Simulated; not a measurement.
Theory: DFT PBE, scalar-relativistic, plane waves, PAW. All cells share a 420 eV cutoff and Γ-centred k meshes spaced at most about 0.3 Å⁻¹ (2π included). No spin polarisation.

Temperature and zero-point effects are left out.

Compare these two cells of Y3AlN4, each relaxed at this level.

A.

```yaml
crystal:
  lattice:
    - [3.33815, 0.00000, 0.00000]
    - [0.00000, 4.82421, 0.00000]
    - [0.00000, 0.00000, 6.67045]
  atoms:
    - { symbol: Y, position: [0.50000, 0.50000, 0.24038] }
    - { symbol: Y, position: [0.00000, 0.00000, 0.50000] }
    - { symbol: Y, position: [0.50000, 0.50000, 0.75962] }
    - { symbol: Al, position: [0.00000, 0.00000, 0.00000] }
    - { symbol: N, position: [0.00000, 0.50000, 0.50000] }
    - { symbol: N, position: [0.50000, 0.00000, 0.77442] }
    - { symbol: N, position: [0.00000, 0.50000, 0.00000] }
    - { symbol: N, position: [0.50000, 0.00000, 0.22558] }
```

B.

```yaml
crystal:
  lattice:
    - [3.40654, 0.00000, 0.00000]
    - [0.00000, 3.40654, 0.00000]
    - [0.00000, 0.00000, 9.36473]
  atoms:
    - { symbol: Y, position: [0.50000, 0.50000, 0.23358] }
    - { symbol: Y, position: [0.00000, 0.00000, 0.50000] }
    - { symbol: Y, position: [0.50000, 0.50000, 0.76642] }
    - { symbol: Al, position: [0.00000, 0.00000, 0.00000] }
    - { symbol: N, position: [0.00000, 0.00000, 0.22555] }
    - { symbol: N, position: [0.50000, 0.50000, 0.50000] }
    - { symbol: N, position: [0.00000, 0.00000, 0.77445] }
    - { symbol: N, position: [0.50000, 0.50000, 0.00000] }
```

Question: Which form is favoured at zero pressure, and by what margin per atom?

Answer: They are level within the accuracy (under 1 meV/atom apart). A has Y and Al ordered on rock salt sites, space group Pmmm (No. 47), 13.4 Å³/atom and a gap of 0.43 eV on its mesh; B has Y and Al ordered on rock salt sites, space group P4/mmm (No. 123), 13.6 Å³/atom and a gap of 0.28 eV. Counting N atoms around Al and Y (those within 1.25 times the shortest such distance or 1.15 times the sum of covalent radii, 1.27 where that leaves under three; a plus sign parts nearer from farther groups; a slash parts the counts of unlike sites), A has Y 6, Al 6 and B has Y 1+5/6, Al 2+4. In A, Y on a site of symmetry mm2 has 6 N at 2.31–2.41 Å, 8 Y at 3.21–3.46 Å and 4 Al at 3.34 Å; Al is surrounded by 4 N at 2.25 Å, 2 N at 2.41 Å, 10 Y at 3.34 Å and 2 Al at 3.34 Å; N on a site of symmetry mmm is surrounded by 6 Y at 2.41 Å; 3 more sites not described. In B, Y on a site of symmetry 4mm is surrounded by 1 N at 2.19 Å, 5 N at 2.41–2.49 Å and 4 Al at 3.25 Å; Al is surrounded by 2 N at 2.11 Å, 4 N at 2.41 Å and 8 Y at 3.25 Å; around N on a site of symmetry 4mm lie 1 Al at 2.11 Å, 4 Y at 2.41 Å and 1 Y at 2.57 Å; 3 more sites not described. Both come from invented guesses. Shaken at random and relaxed again, A falls into a cell with Y and Al ordered on rock salt sites, space group Pm (No. 6), 50 meV/atom lower and the lowest form computed, so it is a saddle point or a shallow minimum.

Kohn–Sham gaps at this level usually fall short of measured ones. Cells without such a test can be saddle points. Some types were kept out of the candidates beforehand, so the set may lack a known form.
